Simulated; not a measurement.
As, dhcp: geometry optimisation

These are results of an electronic-structure code, DFT, PBE, plane waves (420 eV) with PAW, scalar-relativistic, not measurements.

k-point mesh 12×12×4, Fermi-Dirac smearing 0.1 eV, no spin polarisation. Cell and atoms relax.

Starting structure:

```yaml
crystal:
  lattice:
    - [2.9579811701, 0.0, 0.0]
    - [-1.478990585, 2.5616868372, 0.0]
    - [0.0, 0.0, 9.6607665014]
  atoms:
    - { symbol: As, position: [0.0, 0.0, 0.0] }
    - { symbol: As, position: [0.0, 0.0, 0.5] }
    - { symbol: As, position: [0.3333333333, 0.6666666667, 0.25] }
    - { symbol: As, position: [0.6666666667, 0.3333333333, 0.75] }
hamiltonian:
  xc: pbe
  pseudopotentials:
    kind: paw
    paw:
      As: "pseudopotentials/As.paw"
basis:
  ecutwfc: 420
  fft_grid_basis: typed
kpoints:
  mp_grid: { grid: [12, 12, 4], shift: [0, 0, 0] }
magnetization:
  spin_polarized: false
scf:
  occupations: { method: fermi_dirac, width: 0.1 }
relax:
  max_steps: 60
  f_tol: 0.01
  cell: {}
output:
  write_density: true
  write_potential: true
  elf: true
  volumetric_format: npy
```

Task: What cell does the relaxation end in?

Result: P6_3/mmc with a = 2.976 Å, c = 10.068 Å (c/a = 3.383); 19.30 Å³ per atom against 18.30 at the start (5.5 %).

Task: How much energy does the relaxation gain?

Result: 16.9 meV per atom.

Time and hardware: the PBE relaxation behind this (4 atoms in its input) took 80 s of wall time on one thread of Intel Xeon Platinum 8259CL (Skylake/Cascade Lake). Launch command: `dft run input.yaml --threads 1 --pin off --max-ram 3584MiB --backend cpu --events-out ev --progress --plain --runs-dir out`. The host was shared with other jobs. The program was a development build.
